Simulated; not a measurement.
Theory: DFT PBE, scalar-relativistic, plane waves, PAW. Settings: cutoff 420 eV, Γ-centred meshes spaced at most about 0.3 Å⁻¹, and about 0.25 Å⁻¹ or finer for metals (2π included), Gaussian smearing. Spin is collinear in cells that carry moments; the others ran without spin or lost their moments.

Each guess is relaxed in cell and atoms at zero pressure, on a coarse mesh first where it starts far from rest and then on a converged one. The steps can't lower the symmetry of the start, but it can rise. Energies are static (0 K, no zero-point motion).

Two unrelaxed guesses for RuBrCl₄:

A. (collinear spin from parallel moments)

```
Ru Br Cl
1.0
     0.00000    4.31393    4.31393
     4.31393    0.00000    4.31393
     4.31393    4.31393    0.00000
Ru Br Cl
1 1 4
Direct
  0.00000 0.00000 0.00000
  0.75000 0.75000 0.75000
  0.87913 0.37362 0.37362
  0.37362 0.37362 0.37362
  0.37362 0.87913 0.37362
  0.37362 0.37362 0.87913
```

B. (collinear spin from parallel moments)

```
Ru Br Cl
1.0
     5.16325    0.00000    0.00000
     0.00000    5.16325    0.00000
     0.00000    0.00000    5.16325
Ru Br Cl
1 1 4
Direct
  0.00000 0.00000 0.00000
  0.50000 0.50000 0.50000
  0.14800 0.14800 0.14800
  0.14800 0.85200 0.85200
  0.85200 0.85200 0.14800
  0.85200 0.14800 0.85200
```

Problem. Which guess leads to the lower structure, and by how much?

Solution. B ends lower, by 1.26 eV/atom. A: F-43m at 26.8 Å³/atom → F-43m at 22.4 Å³/atom; B: P-43m at 22.9 Å³/atom → P-43m at 36.0 Å³/atom. The shortest distance is 2.87 Å (Cl–Cl) in the end of A and 2.18 Å (Ru–Cl) in the end of B. End of A. Conventional cell: a = 8.134 Å. Ru is surrounded by 12 Cl at 3.37 Å and 4 Br at 3.52 Å; Cl has 6 Cl at 2.87–2.89 Å, 3 Ru at 3.37 Å and 3 Br at 3.37 Å; Br is surrounded by 12 Cl at 3.37 Å and 4 Ru at 3.52 Å. End of B. Conventional cell: a = 5.997 Å. Ru has 4 Cl at 2.18 Å; Br has 4 Cl at 3.01 Å; Cl has 1 Ru at 2.18 Å and 1 Br at 3.01 Å.

Ends held by symmetry can be saddle points. No dispersion correction is applied, so the spacing and binding between layers, chains or molecules are poorly described (P-43m), and this can change margins and order among such cells. In P-43m an odd number of electrons in the primitive cell allows no gap without spin; a larger cell or a magnetic state could open one. Another magnetic order may lie lower.
